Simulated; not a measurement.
An input:

```yaml
crystal:
  lattice:
    - [3.5328346268, 0.0, 0.0]
    - [-1.7664173134, 3.0595245342, 0.0]
    - [0.0, 0.0, 5.5459179751]
  atoms:
    - { symbol: Hg, position: [0.3333333333, 0.6666666667, 0.25] }
    - { symbol: Hg, position: [0.6666666667, 0.3333333333, 0.75] }
hamiltonian:
  xc: pbe
  pseudopotentials:
    kind: paw
    paw:
      Hg: "pseudopotentials/Hg.paw"
basis:
  ecutwfc: 420
  fft_grid_basis: typed
kpoints:
  mp_grid: { grid: [11, 11, 7], shift: [0, 0, 0] }
magnetization:
  spin_polarized: false
scf:
  occupations: { method: fermi_dirac, width: 0.1 }
  lower_state_search: "off"
output:
  stress: true
```

Output

```
Engine: dft, x86_64-unknown-linux-gnu
Pseudopotentials: kind: paw
Pseudopotential: Hg, paw, valence charge 20, recommended cutoff 420 eV (normal) 
Functional definition: PBE
  parameter kappa = 0.804
  parameter beta = 0.06672455060314922
  exchange = pbe_x(kappa = kappa, mu = beta*pi^2/3)
  correlation = pbe_c(beta = beta)
Crystal: 2 atoms, lattice volume = 59.945 Å³
Basis set: ecut = 420 eV, 1141 PW (Γ)
Bands: 24, of which v1, the nominal top of the filled ones, is band 20 counted from 1 (19 counted from 0)
Symmetry: 24 space group operations
Space group: P63/mmc (ITA 194), of the structure as read, at distance tolerance 3.9e-5 Å
k-points: 64 of 847
Non-local potential: Hg, projectors of the file, l = 0: 3, l = 1: 2, l = 2: 2, l = 3: 1
PAW form: soft (Blöchl's): semilocal exchange-correlation on the pseudo side does not see the compensation charge
PAW one-centre angular grid: Hg, 590 points (default); XC on 64 Gauss nodes
Initial density: superposition of atomic densities (neutral atoms: chi_scale 0, normalization atom), corrected by the library's trained network
Initial wavefunctions: pseudopotential atomic-orbital guess
Functional: x = pbe(κ = 0.804, μ = 0.2195149727645171), c = pbe(β = 0.06672455060314922)
SCF iter   1: F=—  HF=-27626.918210 eV  |F-HF|=—  |Δ(HF+E_count)|=         —  Δρ=1.84e-3  dr2=1.95e-3  ethr=1.77e-3  ⟨swp⟩=5.6  Hψ=5810  notcnv=0
SCF iter   2: F=—  HF=-27626.919285 eV  |F-HF|=—  |Δ(HF+E_count)|=   1.07e-3  Δρ=1.09e-3  dr2=7.32e-4  ethr=4.89e-6  ⟨swp⟩=2.1  Hψ=2795  notcnv=0
SCF iter   3: F=—  HF=-27626.919296 eV  |F-HF|=—  |Δ(HF+E_count)|=   1.15e-5  Δρ=2.38e-4  dr2=2.50e-5  ethr=1.83e-6  ⟨swp⟩=2.0  Hψ=2276  notcnv=0
SCF iter   4: F=—  HF=-27626.919320 eV  |F-HF|=—  |Δ(HF+E_count)|=   2.38e-5  Δρ=7.31e-5  dr2=3.62e-6  ethr=6.26e-8  ⟨swp⟩=2.0  Hψ=2393  notcnv=0
SCF iter   5: F=—  HF=-27626.919320 eV  |F-HF|=—  |Δ(HF+E_count)|=   8.31e-8  Δρ=1.72e-5  dr2=1.72e-7  ethr=9.04e-9  ⟨swp⟩=2.0  Hψ=2299  notcnv=0
SCF iter   6: F=-27626.919321 eV  HF=-27626.919321 eV  |F-HF|=3.06e-8  |Δ(HF+E_count)|=   4.42e-7  Δρ=4.62e-6  dr2=1.51e-8  ethr=2.50e-10  ⟨swp⟩=4.0  Hψ=4912  notcnv=0
SCF 1 converged in 6 iterations: F = -27626.919321 eV  dr2 = 1.51e-8
SCF converged after 6 iterations
Free energy (F): -27626.919321 eV
Harris-Foulkes:  -27626.919321 eV  (|F-HF|=3.06e-8)
Internal energy: -27626.914326 eV  (E = F + TS)
E sigma→0 (E₀):  -27626.916823 eV
Entropy (-TS):   -0.004995 eV (-2.497 meV/atom)
Fermi energy:    10.270957 eV
--- Per-component energies (eV) ---
  E_band       = -919.681895
  E_kinetic    = 1209.712544
  E_local      = -5729.985521  (includes V_loc(G=0)·N_el)
  E_nonlocal   = 145.625463
  E_hartree    = 2434.134041
  E_xc         = -440.611145
  E_vxc        = -523.959603  (∫ρ·V_xc dr)
  E_paw        = -19891.577473  (= ΣΔE_a)
  E_vpaw       = -889.346779  (= ΣTr[D̂ρ^β])
  E_aug_tail   = 0.001866  (compensation charges beyond the density's cutoff)
  E_ewald      = -5354.214101
  E_smearing   = -0.004995  (= −TS)
  E_closure    = -0.000000  (closes the sum)
  Σ components = -27626.919321   (vs F -27626.919321, Δ=0.00e0)
--- Stress (GPa, compression-positive) ---
        0.294874      -0.000000       0.000000
        0.000000       0.294874       0.000000
        0.000000       0.000000       0.304775
  P = ⅓ Tr σ = 0.2982 GPa (2.982 kbar)
```

The PBE equation of state behind this (2 atoms in its input) took 5.2 s of wall time on one thread (processor not recorded). The program was a development build.
